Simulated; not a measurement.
Input

```yaml
crystal:
  lattice:
    - [3.411393463, 0.0, 0.0]
    - [-1.7056967315, 2.9543534013, 0.0]
    - [0.0, 0.0, 5.6682920399]
  atoms:
    - { symbol: Sn, position: [0.3333333333, 0.6666666667, 0.25] }
    - { symbol: Sn, position: [0.6666666667, 0.3333333333, 0.75] }
hamiltonian:
  xc: rpbe
  pseudopotentials:
    kind: paw
    paw:
      Sn: "pseudopotentials/Sn.paw"
basis:
  ecutwfc: 420
  fft_grid_basis: typed
kpoints:
  mp_grid: { grid: [17, 17, 9], shift: [0, 0, 0] }
magnetization:
  spin_polarized: false
scf:
  occupations: { method: fermi_dirac, width: 0.1 }
output:
  write_density: true
  write_potential: true
  elf: true
  volumetric_format: npy
```

and its output:

```
Engine: dft, x86_64-unknown-linux-gnu
Pseudopotentials: kind: paw
Pseudopotential: Sn, paw, valence charge 14, recommended cutoff 420 eV (normal) 
Functional definition: RPBE
  parameter kappa = 0.804
  parameter beta = 0.06672455060314922
  exchange = rpbe_x(kappa = kappa, mu = beta*pi^2/3)
  correlation = pbe_c(beta = beta)
Crystal: 2 atoms, lattice volume = 57.128 Å³
Basis set: ecut = 420 eV, 1099 PW (Γ)
Bands: 18, of which v1, the nominal top of the filled ones, is band 14 counted from 1 (13 counted from 0)
Symmetry: 24 space group operations
Space group: P63/mmc (ITA 194), of the structure as read, at distance tolerance 3.9e-5 Å
k-points: 165 of 2601
Non-local potential: Sn, projectors of the file, l = 0: 2, l = 1: 2, l = 2: 2, l = 3: 2
PAW form: soft (Blöchl's): semilocal exchange-correlation on the pseudo side does not see the compensation charge
PAW frozen core: Sn, regenerated for the run's functional, and the local potential with it (the file was generated under x = pbe(κ = 0.804, μ = 0.2195149727645171), c = pbe(β = 0.06672455060314922))
PAW one-centre angular grid: Sn, 590 points (default); XC on 64 Gauss nodes
Initial density: superposition of atomic densities (neutral atoms: chi_scale 0, normalization atom), corrected by the library's trained network
Initial wavefunctions: pseudopotential atomic-orbital guess
Functional: x = rpbe, c = pbe(β = 0.06672455060314922)
SCF iter   1: F=—  HF=-12065.432932 eV  |F-HF|=—  |Δ(HF+E_count)|=         —  Δρ=2.76e-3  dr2=2.07e-3  ethr=1.77e-3  ⟨swp⟩=5.4  Hψ=14427  notcnv=0
SCF iter   2: F=—  HF=-12065.431314 eV  |F-HF|=—  |Δ(HF+E_count)|=   1.62e-3  Δρ=1.17e-3  dr2=4.22e-4  ethr=7.39e-6  ⟨swp⟩=2.0  Hψ=6431  notcnv=0
SCF iter   3: F=—  HF=-12065.431416 eV  |F-HF|=—  |Δ(HF+E_count)|=   1.02e-4  Δρ=4.70e-4  dr2=8.48e-5  ethr=1.51e-6  ⟨swp⟩=1.0  Hψ=2953  notcnv=0
SCF iter   4: F=—  HF=-12065.431442 eV  |F-HF|=—  |Δ(HF+E_count)|=   2.60e-5  Δρ=7.89e-5  dr2=3.79e-6  ethr=3.03e-7  ⟨swp⟩=2.1  Hψ=3471  notcnv=0
iter 5 did not close the SCF: its close was put off for the readings that it lacked (scf_convergence_deferred on its scf_iter line)
SCF iter   5: F=-12065.431442 eV  HF=-12065.431442 eV  |F-HF|=3.52e-9  |Δ(HF+E_count)|=   4.08e-7  Δρ=7.83e-6  dr2=4.42e-8  ethr=1.35e-8  ⟨swp⟩=2.1  Hψ=5253  notcnv=0
SCF iter   6: F=-12065.431442 eV  HF=-12065.431442 eV  |F-HF|=1.29e-9  |Δ(HF+E_count)|=   1.08e-8  Δρ=2.07e-6  dr2=2.23e-9  ethr=1.58e-10  ⟨swp⟩=1.6  Hψ=9821  notcnv=0
SCF 1 converged in 6 iterations: F = -12065.431442 eV  dr2 = 2.23e-9
SCF converged after 6 iterations
Free energy (F): -12065.431442 eV
Harris-Foulkes:  -12065.431442 eV  (|F-HF|=1.29e-9)
Internal energy: -12065.395674 eV  (E = F + TS)
E sigma→0 (E₀):  -12065.413558 eV
Entropy (-TS):   -0.035768 eV (-17.884 meV/atom)
Fermi energy:    10.277012 eV
--- Per-component energies (eV) ---
  E_band       = -178.523619
  E_kinetic    = 369.838146
  E_local      = -1714.116600  (includes V_loc(G=0)·N_el)
  E_nonlocal   = -66.881265
  E_hartree    = 1064.124157
  E_xc         = -766.273603
  E_vxc        = -190.204469  (∫ρ·V_xc dr)
  E_paw        = -8285.631477  (= ΣΔE_a)
  E_vpaw       = -705.408486  (= ΣTr[D̂ρ^β])
  E_aug_tail   = -0.000001  (compensation charges beyond the density's cutoff)
  E_ewald      = -2666.507586
  E_core_change = 0.052555  (= ΣΔE_core)
  E_smearing   = -0.035768  (= −TS)
  E_closure    = 0.000000  (closes the sum)
  Σ components = -12065.431442   (vs F -12065.431442, Δ=0.00e0)
--- Band table (eV; the first three rows and the last of 165) ---
  k-point 0: bands = ["-11.3178", "-11.3105", "-11.3050", "-11.3050", "-11.2969", "-11.2969", "-11.2647", "-11.2647", "-11.1905", "-11.1905", "-0.4674", "3.4483", "5.8837", "15.9789", "15.9789", "17.4625", "17.5935", "17.5935"]
  k-point 1: bands = ["-11.3174", "-11.3105", "-11.3067", "-11.3067", "-11.2979", "-11.2979", "-11.2606", "-11.2606", "-11.1920", "-11.1920", "-0.4080", "3.0723", "6.3806", "16.0259", "16.0259", "16.6873", "17.5551", "17.5551"]
  k-point 2: bands = ["-11.3164", "-11.3108", "-11.3096", "-11.3096", "-11.3008", "-11.3008", "-11.2505", "-11.2505", "-11.1963", "-11.1963", "-0.2297", "2.3609", "7.4536", "15.1492", "16.1639", "16.1639", "17.4344", "17.4344"]
  k-point 164: bands = ["-11.3175", "-11.3168", "-11.2823", "-11.2603", "-11.2532", "-11.2530", "-11.2316", "-11.2301", "-11.1874", "-11.1852", "5.0118", "5.1395", "7.4633", "7.6188", "8.4753", "8.9576", "14.7017", "14.9369"]
```

Launched by

```sh
dft run input.yaml --threads 2 --pin off --max-ram 5120MiB --backend cpu --events-out ev --progress --plain --runs-dir out
```

On 2 threads of AMD EPYC 9R45 (Zen 5) (shared host) this took about 1.7 s of wall time and 3 s of CPU time.
